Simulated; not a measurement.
Recipe of this trial structure of CsSb: NiHg type (P4/mmm) distorted into a subgroup (Amm2, No. 38) (largest shift (Å) 0.89). Lengths were set from tabulated atomic sizes, so they are only a guess.

```
CELL_PARAMETERS angstrom
4.16298 0.00000 0.00000
0.00000 2.89501 2.76458
0.00000 -2.89501 2.76458
ATOMIC_POSITIONS crystal
Cs 0.50000 0.65784 0.65784
Sb 0.00000 0.84216 0.84216
```

Computed with DFT PBE, scalar-relativistic, plane waves, PAW. Cutoff 420 eV, Gaussian smearing, Γ-centred meshes. Cell and atoms relax first on a coarse mesh and then on a finer one. In between, the cell is made exact in the group found at 0.06 Å. In metals the finer mesh still leaves noise of several meV/atom or more. The steps can't lower the symmetry of their start. No spin polarisation.

A guess keeps its type if space group and coordination stay and the shape of the cell changes little (axis ratios within about 15 %, angles within 6°); the volume may change.

Q: Will the relaxed cell still be of the starting type?

A: It doesn't keep its type. The symmetry goes from Amm2 (No. 38) to P4/mmm (No. 123). The end has the CuAu (L1_0) type. The volume per atom grows by 15.8 %, from 33.3 to 38.6 Å³. The shortest distance goes from 2.32 Å (Cs–Sb) to 3.56 Å (Cs–Cs and Sb–Sb). Counting neighbours within 15 % of an atom's shortest distance, the start has Cs 2, Sb 2 and the end Cs 12, Sb 12. In detail, at the end around Cs lie 4 Cs at 3.56 Å and 8 Sb at 3.95 Å; Sb has 4 Sb at 3.56 Å and 8 Cs at 3.95 Å.

```
CELL_PARAMETERS angstrom
3.55730 0.00000 0.00000
0.00000 3.55730 0.00000
0.00000 0.00000 6.09644
ATOMIC_POSITIONS crystal
Cs 0.50000 0.50000 0.50000
Sb 0.00000 0.00000 0.00000
```

Formation energies are uncorrected and refer to the elements' standard structures at the same level.

Q: At what energy does it end?

A: −0.17 eV/atom. It lies below the elements, which doesn't yet make it stable against other compounds or structures.

The last run used a 16×16×10 mesh (in the run's order of axes) for its 2-atom cell and Gaussian smearing of 0.10 eV. Spin–orbit coupling, which can matter for Sb, is left out. A later test with randomly moved atoms led to a structure 96 meV/atom lower, so this end is a saddle point or a shallow minimum.

Wall time of the runs with 2 atoms in the input, where recorded: PBE single point, 2.4 s; PBE cell relaxation (3 runs), 5.4 to 42 s each. They ran on one thread of AMD EPYC 9R14 (Zen 4). Launch command: `dft run input.yaml --threads 1 --pin off --max-ram 2048MiB --backend cpu --events-out ev --progress --plain --runs-dir out`. Each time covers all that its run computed. The hosts were shared with other jobs. The program was a development build.
